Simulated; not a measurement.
WSeTe as a Janus 2H monolayer, relaxed with r2SCAN. In-plane lattice: a = 3.434 Å, b = 3.434 Å, γ = 120.0°; thickness between the outer nuclei 3.46 Å. W is surrounded by 3 Se at 2.55 Å and 3 Te at 2.71 Å; Se is surrounded by 3 W at 2.55 Å; Te is surrounded by 3 W at 2.71 Å.

The axes x, y and z are those of this cell:
```
CELL_PARAMETERS angstrom
3.43422 0.00000 0.00000
-1.71711 2.97412 0.00000
0.00000 0.00000 31.46824
ATOMIC_POSITIONS crystal
W 0.33333 0.66667 0.28859
Se 0.66667 0.33333 0.33966
Te 0.66667 0.33333 0.22975
```
Two periodic directions, a and b.

Unstrained: PBE gives a direct gap of 1.324 eV at K. r2SCAN gives a direct gap of 1.425 eV at K. The HSE06 gap is direct at K: 1.752 eV. Meshes: PBE 12×12×1, r2SCAN 12×12×1, HSE06 6×6×1. Strains are changes of length per length. After each strain the atoms were relaxed again with r2SCAN within the symmetry that the strain leaves, so tilts or polar shifts that break it weren't tested; points keep the names that they have in the unstrained zone. Note: simulated data, non-magnetic, for a generated structure that need not be the stable one.

(1) Apply in-plane biaxial -3.0 %. How far does the gap move, against the unstrained cell?

(2) Estimate what uniaxial +5.0 % along y, other directions held does to the gap.

(3) Apply in-plane biaxial -1.5 %. How far does the gap move, against the unstrained cell?

(4) Estimate what in-plane biaxial -4.0 % does to the gap.

(5) Order the strained cells by their HSE06 gap, smallest first.
A. in-plane biaxial -3.0 %
B. uniaxial +5.0 % along y, other directions held
C. in-plane biaxial -4.0 %
D. in-plane biaxial -1.5 %

Answers

(1) PBE: the gap goes from 1.324 to 1.404 eV (+0.080 eV); it turns from direct (K) to indirect (K → Γ–K (0.56)). r2SCAN: the gap goes from 1.425 to 1.536 eV (+0.111 eV); it turns from direct (K) to indirect (K → Γ–K (0.56)). HSE06: the gap goes from 1.752 to 1.868 eV (+0.116 eV); it turns from direct (K) to indirect (K → Γ–K (0.56)). The r2SCAN energy rises by 26.6 meV an atom.

(2) PBE: the gap goes from 1.324 to 0.962 eV (-0.362 eV); it turns from direct (K) to indirect (Γ → (0.318, 0.341, 0)). r2SCAN: the gap goes from 1.425 to 1.051 eV (-0.374 eV); it turns from direct (K) to indirect (Γ → (0.318, 0.341, 0)). HSE06: the gap goes from 1.752 to 1.392 eV (-0.360 eV); it turns from direct (K) to indirect (Γ → (0.318, 0.341, 0)). The r2SCAN energy rises by 26.4 meV an atom.

(3) PBE: the gap goes from 1.324 to 1.459 eV (+0.135 eV); it turns from direct (K) to indirect (K → Γ–K (0.56)). r2SCAN: the gap goes from 1.425 to 1.586 eV (+0.161 eV); it turns from direct (K) to indirect (K → Γ–K (0.56)); least and direct gap lie within 0.04 eV, so its kind isn't settled. HSE06: the gap goes from 1.752 to 1.918 eV (+0.166 eV); it turns from direct (K) to indirect (K → Γ–K (0.56)). The r2SCAN energy rises by 6.4 meV an atom.

(4) PBE: the gap goes from 1.324 to 1.368 eV (+0.044 eV); it turns from direct (K) to indirect (K → Γ–K (0.56)). r2SCAN: the gap goes from 1.425 to 1.503 eV (+0.078 eV); it turns from direct (K) to indirect (K → Γ–K (0.56)). HSE06: the gap goes from 1.752 to 1.836 eV (+0.084 eV); it turns from direct (K) to indirect (K → Γ–K (0.56)). The r2SCAN energy rises by 48.4 meV an atom.

(5) B (1.39 eV), C (1.84 eV), A (1.87 eV), D (1.92 eV).

Spin-orbit coupling is left out, which matters wherever the heavy atoms make up the band edges.

Where an edge lies off the special points, it is a point of the mesh or the k point where a search put PBE's edge or least direct gap, reused for the other functionals, whose own edges may lie a little apart.

Coordinates of k points refer to the reciprocal vectors of the primitive cell of the runs.

The meshes of the hybrids are coarse, so their gaps aren't converged to the digits shown.

For some runs the program warns that the potential is rough where the density is thin, which bears on empty states near the vacuum.

Wall-clock times with 3 atoms in the input: PBE single point (5 runs), 4.9 to 11 s each; r2SCAN single point (5 runs), 13 to 29 s each; HSE06 single point (5 runs), 85 s to 4.3 min each. They ran on 4 threads of Arm Neoverse V2. Launch command: `dft run input.yaml --threads 4 --pin off --max-ram 5529MiB --backend cpu --events-out ev --progress --plain --runs-dir out`. Each time covers all that its run computed. The hosts were shared with other jobs. The program was a development build.
